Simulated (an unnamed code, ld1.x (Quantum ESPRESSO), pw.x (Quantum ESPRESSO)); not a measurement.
## pw.x on bcc S: one setting changed

Potential: norm-conserving Troullier–Martins (Kleinman–Bylander form), ld1.x (Quantum ESPRESSO) 7.5, PBE; core [Ne], reference 3s2 3p4; waves: 3s (bound): rc 1.50 bohr; 3p (bound): rc 1.80 bohr; 3d channel at 0.3 Ry: rc 1.70 bohr; local part: all-electron potential smoothed inside 1.60 bohr (lloc = -2); core correction: none.

The reference run (k-mesh 15³, cutoffs 75/300 Ry, Fermi–Dirac 0.01 Ry, mixing_beta 0.4, conv_thr 1e-9, no spin) gives 0.76 GPa at 15.679 Å³/atom, where all-electron LAPW gives 0.88 GPa. This run, with its own iteration cap, changes tot_charge to -2, a wrong or extreme entry chosen on purpose.

```
&control
  calculation='scf', prefix='x', pseudo_dir='./', outdir='./tmp', tstress=.true., disk_io='none'
/
&system
  ibrav=0, nat=1, ntyp=1, ecutwfc=75, ecutrho=300, nbnd=10,
  occupations='smearing', smearing='fd', degauss=0.01, tot_charge=-2
/
&electrons
  conv_thr=1e-09, mixing_beta=0.4, electron_maxstep=70
/
ATOMIC_SPECIES
S 1.0 S.UPF
CELL_PARAMETERS angstrom
  -1.57671351 1.57671351 1.57671351
  1.57671351 -1.57671351 1.57671351
  1.57671351 1.57671351 -1.57671351
ATOMIC_POSITIONS crystal
S 0.0000 0.0000 0.0000
K_POINTS automatic
15 15 15 0 0 0
```

```bash
pw.x < S.scf.in > S.scf.out
```

Question: How does the run end?

Answer: It converges in 6 iterations; the free energy moves by +21.59 eV/atom and the pressure by +360.99 GPa. The cell is charged against a uniform background, so energy and pressure depend on the zero of the potential and are not those of the crystal.

```
Message from routine setup:
     using ibrav=0 with symmetry is DISCOURAGED, use correct ibrav instead
     lattice parameter (alat)  =       5.1607  a.u.
     unit-cell volume          =     105.8071 (a.u.)^3
     number of electrons       =         8.00
     number of Kohn-Sham states=           10
     kinetic-energy cutoff     =      75.0000  Ry
     charge density cutoff     =     300.0000  Ry
     scf convergence threshold =      1.0E-09
     Exchange-correlation= PBE
     number of k points=   120  Fermi-Dirac smearing, width (Ry)=  0.0100
     iteration #  1     ecut=    75.00 Ry     beta= 0.40
     total energy              =     -18.78473772 Ry
     estimated scf accuracy    <       0.03136175 Ry
     iteration #  2     ecut=    75.00 Ry     beta= 0.40
     total energy              =     -18.78456772 Ry
     estimated scf accuracy    <       0.00400314 Ry
     iteration #  3     ecut=    75.00 Ry     beta= 0.40
     total energy              =     -18.78524785 Ry
     estimated scf accuracy    <       0.00000788 Ry
     iteration #  4     ecut=    75.00 Ry     beta= 0.40
     total energy              =     -18.78525306 Ry
     estimated scf accuracy    <       0.00000086 Ry
     iteration #  5     ecut=    75.00 Ry     beta= 0.40
     total energy              =     -18.78525318 Ry
     estimated scf accuracy    <          3.5E-09 Ry
     iteration #  6     ecut=    75.00 Ry     beta= 0.40
     the Fermi energy is    12.6857 ev
!    total energy              =     -18.78525318 Ry
     estimated scf accuracy    <          3.9E-10 Ry
     smearing contrib. (-TS)   =      -0.00076728 Ry
     The total energy is F=E-TS. E is the sum of the following terms:
     one-electron contribution =       8.10741456 Ry
     hartree contribution      =       1.46211549 Ry
     xc contribution           =      -6.36879854 Ry
     ewald contribution        =     -21.98521742 Ry
     convergence has been achieved in   6 iterations
          total   stress  (Ry/bohr**3)                   (kbar)     P=     3617.55
     Message from routine punch:
     Nothing written, as per user request (disk_io='none')
```

The run took about 15 s on one core of a shared host (Neoverse-V1, 32 threads, 247 GiB, load 11).
